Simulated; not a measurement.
**Energy, volume and coordination in LiTa₃O₄**

The calculation used DFT PBE, scalar-relativistic, plane waves, PAW. All cells share a 420 eV cutoff and Γ-centred k meshes spaced at most about 0.3 Å⁻¹ (about 0.25 or finer for metals, 2π included). No spin polarisation.

Temperature and zero-point effects are left out. Rows are sorted by volume; energies count from the lowest form computed. Coordination counts O atoms around Li and Ta (those within 1.25 times the shortest such distance or 1.15 times the sum of covalent radii; a plus sign parts nearer from farther groups; the shortest distance is added where it is long for a bond; a slash parts the counts of unlike sites).

```tsv
row	form	source	atoms	coordination	V (Å³/atom)	gap on mesh (eV)	ΔE (meV/atom)
1	Cmmm	invented	8	Li 2+4, Ta 6	10.2	0	160
2	R-3m	invented	8	Li 6, Ta 3+3/6	10.4	0	88
3	P6_3/mmc	invented	16	Li 6, Ta 6	11.2	0	30
4	Pmm2	invented	8	Li 1+4, Ta 4/4+1/7	11.3	0	32
5	P1	invented	8	Li 3, Ta 4/4+1/7	11.4	0	0
6	P3m1	invented	8	Li 4, Ta 1+3/4	12.2	0	8
7	Cmmm	invented	8	Li 8 from 2.4 Å, Ta 4	12.4	0	?
```

The cell of row 7:

```
Li Ta O
1.0
     2.76863   -6.01430    0.00000
     2.76863    6.01430    0.00000
     0.00000    0.00000    2.98816
Li Ta O
1 3 4
Direct
  0.00000 0.00000 0.50000
  0.24612 0.75388 0.00000
  0.75388 0.24612 0.00000
  0.50000 0.50000 0.00000
  0.35503 0.12458 0.00000
  0.87542 0.64497 0.00000
  0.12458 0.35503 0.00000
  0.64497 0.87542 0.00000
```

**Question.** Estimate the missing energy, and say where the row ranks.

**Answer.** 66 meV/atom, which puts it above row 4 and below row 2. Counting O atoms around Li and Ta, row 7 has Li 8 from 2.4 Å, Ta 4 and the lowest form (row 5) has Li 3, Ta 4/4+1/7.

An observed structure of this formula, if there is one, may be missing.

The k mesh leaves some 4 meV/atom of noise in the energy of each metallic cell. Spin–orbit coupling, which can matter for Ta, is left out. Cells relaxed within their symmetry can be saddle points. Some types were kept out of the candidates beforehand, so the set may lack a known form.
